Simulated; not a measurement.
# SnO2: from a guess to a relaxed structure, part 2 of 2

Aim: relax a trial structure of SnO2 and see where it ends.

DFT PBE+D3(BJ), scalar-relativistic, plane waves, PAW. The steps go on from the part before.

## 4. Full relaxation

The end of the coarse run is made exact in the group found at a tolerance of 0.06 Å and reduced to its primitive cell.

The input, input.yaml:

```yaml
crystal:
  lattice:
    - [3.2145732177, 0.0, 0.0]
    - [-1.6072866089, 2.7839020689, 0.0]
    - [0.0, 0.0, 4.5988247932]
  atoms:
    - { symbol: Sn, position: [0.0, 0.0, 0.5] }
    - { symbol: O, position: [0.3333333333, 0.6666666667, 0.7199820725] }
    - { symbol: O, position: [0.6666666667, 0.3333333333, 0.2800179275] }
basis:
  ecutwfc: 420
kpoints:
  mp_grid: { grid: [12, 12, 6] }
hamiltonian:
  xc: pbe
  dispersion: d3bj
scf:
  occupations: { method: gaussian, width: 0.02 }
output:
  forces: true
  stress: true
  eigenvalues: true
  write_density: true
  write_potential: true
  elf: true
  volumetric_format: npy
relax:
  adjacent_minimum: "off"
  f_tol: 0.01
  max_steps: 80
  cell: { stress_tol: 0.05 }
```

Started as:

```sh
> dft run input.yaml --threads 1 --pin off --max-ram 2048MiB --backend cpu --events-out ev --progress --plain --runs-dir out
```

The log of the run, cut to the lines that bear on the results:

```text
Warning: RAYON_NUM_THREADS=1 ignored (pool sized by the plan → 1); use --threads N
[...]
Pseudopotentials: kind: paw
Pseudopotential: Sn, paw, valence charge 14, recommended cutoff 420 eV (normal), Sn.paw
Pseudopotential: O, paw, valence charge 6, recommended cutoff 420 eV (normal), O.paw
Functional definition: PBE
[...]
Crystal: 3 atoms, lattice volume = 41.155 Å³
Basis set: ecut = 420 eV, 807 PW (Γ), exchange–correlation on 48×48×64 points (8 copies of the dense FFT grid, shifted against one another)
Bands: 17, of which v1, the nominal top of the filled ones, is band 13 counted from 1 (12 counted from 0)
Symmetry: 12 space group operations
Space group: P-3m1 (ITA 164), of the structure as read, at distance tolerance 3.5e-5 Å
k-points: 100 of 864
[...]
SCF iter   1: F=—  HF=-7159.049880 eV  |F-HF|=—  |Δ(HF+E_count)|=         —  Δρ=1.34e-3  dr2=4.12e-4  ethr=1.77e-3  ⟨swp⟩=6.0  Hψ=9262  notcnv=0
[...]
  P = ⅓ Tr σ = 0.0085 GPa (0.085 kbar)
--- Band table (eV; the first three rows and the last of 100) ---
  k-point 0: bands = ["-13.1390", "-12.9194", "-12.9194", "-12.7218", "-12.7218", "-11.1470", "-9.2700", "2.8998", "5.5951", "5.5951", "5.9730", "5.9730", "6.8889", "8.8200", "12.7778", "18.1812", "18.1812"]
[...]
--- Relaxed structure (3 steps of the walk, 3 accepted, 1 SCFs on fresh bases) ---
  F+E_penalty+E_count = -7159.04964412 eV   max|allowed force component| = 1.219e-3 eV/Å   (the final SCF, on the basis selected at the relaxed cell)
  cell:  # Å, volume = 41.1608 Å³
    - [3.216388604590251, 2.8883754573104433e-11, -2.5307485891584816e-20]
    - [-1.60819430232014, 2.7854742400034973, -2.5307485890792778e-20]
    - [-3.6205332928229767e-20, -6.270947613662362e-20, 4.594271017045052]
  atoms:
    - { symbol: Sn, position: [1.1736135598609718e-34, 5.266214691683848e-35, 0.5000000000000001] }
    - { symbol: O, position: [0.33333333333333337, 0.6666666666666667, 0.7199800772922356] }
    - { symbol: O, position: [0.6666666666666667, 0.3333333333333333, 0.28001992270776443] }
```

Run time: 14 s. Hardware: 1 thread of Arm Neoverse V2, shared host; peak memory 0.36 GiB.

The steps of the relaxation:

| step | E - E(step 1) (eV/cell) | largest force component (eV/Å) | pressure (GPa) | volume (Å³) |
| --- | --- | --- | --- | --- |
| 1 | 0.0000 | 0.0008 | 0.12 | 41.16 |
| 2 | 0.0002 | 0.0090 | -0.04 | 41.20 |
| 3 | 0.0000 | 0.0011 | 0.01 | 41.16 |
| 4 | 0.0000 | 0.0012 | 0.01 | 41.16 |

Step 1 is the start. Step 4 repeats the geometry before it on a plane-wave basis chosen anew for that cell, so its energy need not be comparable with the rows above.

|  | before | after | change |
| --- | --- | --- | --- |
| a (Å) | 3.215 | 3.216 | +0.1 % |
| b (Å) | 3.215 | 3.216 | +0.1 % |
| c (Å) | 4.599 | 4.594 | -0.1 % |
| volume (Å³/atom) | 13.72 | 13.72 | 0.0 % |
| shortest distance (Å) | 2.114 | 2.114 | 0.0 % |
| space group (0.01 Å) | P-3m1 | P-3m1 | same |

Forces and stress were held to the start's 12 operations: a distortion of lower symmetry was not tested.

Density in a lattice plane of the grid's cell (edges 3.22 and 4.59 Å, at 0.000 of the third edge), which holds Sn.

Ten even steps from ' ' (0.01 e/Å³) to '@' (16.17 e/Å³):
```
                                
                                
                                
                                
                                
                                
....                          ..
----..                      ..--
##**--..                  ..--**
@@%%==::                  ::==%%
##**--..                  ..--**
----..                      ..--
....                          ..
                                
                                
                                
                                
                                
                                
                                
```
Columns run along the first of these edges and rows up along the second, over one cell in 16 and 20 even steps from the bottom left corner. Atoms in the plane (fractional): Sn at (0.00, 0.50).

ELF in the same plane.

Ten even steps from ' ' (0.00) to '@' (0.59):
```
                                
        ..::::------::::..      
    ....::==++######++==::....  
......::--++##@@@@@@##++--::....
::::::::--**%%@@@@@@%%**--::::::
====------++##@@@@@@##++------==
----------==**######**==--------
  ..::------==========------::..
      ::----::::::::::----::    
      ..----::::..::::----..    
      ::----::::::::::----::    
  ..::------==========------::..
----------==**######**==--------
====------++##@@@@@@##++------==
::::::::--**%%@@@@@@%%**--::::::
......::--++##@@@@@@##++--::....
    ....::==++######++==::....  
        ..::::------::::..      
                                
                                
```
Columns run along the first of these edges and rows up along the second, over one cell in 16 and 20 even steps from the bottom left corner. Atoms in the plane (fractional): Sn at (0.00, 0.50).

Both are smooth fields of the valence electrons: close to the nuclei they are not physical.

Maxima of ELF outside the ion cores: 0.88 beside O, off the lines to its neighbours, 0.7 Å from O; 0.82 in the shell around O, 0.6 Å from O.

## 5. Summary of results

What follows sums up all 2 parts. Changes of volume or cell count from the first structure of part 1.

| quantity | value |
| --- | --- |
| symmetry at the end (tolerance 0.02 Å) | space group P-3m1 (No. 164) |
| conventional cell | a = 3.216 Å, b = 3.216 Å, c = 4.594 Å, α = 90.00°, β = 90.00°, γ = 120.00° |
| volume | 13.72 Å³/atom |
| energy over the elements (uncorrected; H, N, O, F and Cl as molecules), grey Sn | -1.52 eV/atom |
| gap on the mesh | 1.87 eV |

In words: The space group P-3m1 (No. 164) is kept, and the volume per atom grows by 8.8 % from the first guess. A negative formation energy is needed for stability but isn't enough; other structures and compounds were not set against it here. No finished test with a distortion of lower symmetry is shown, so the end may be a saddle point.
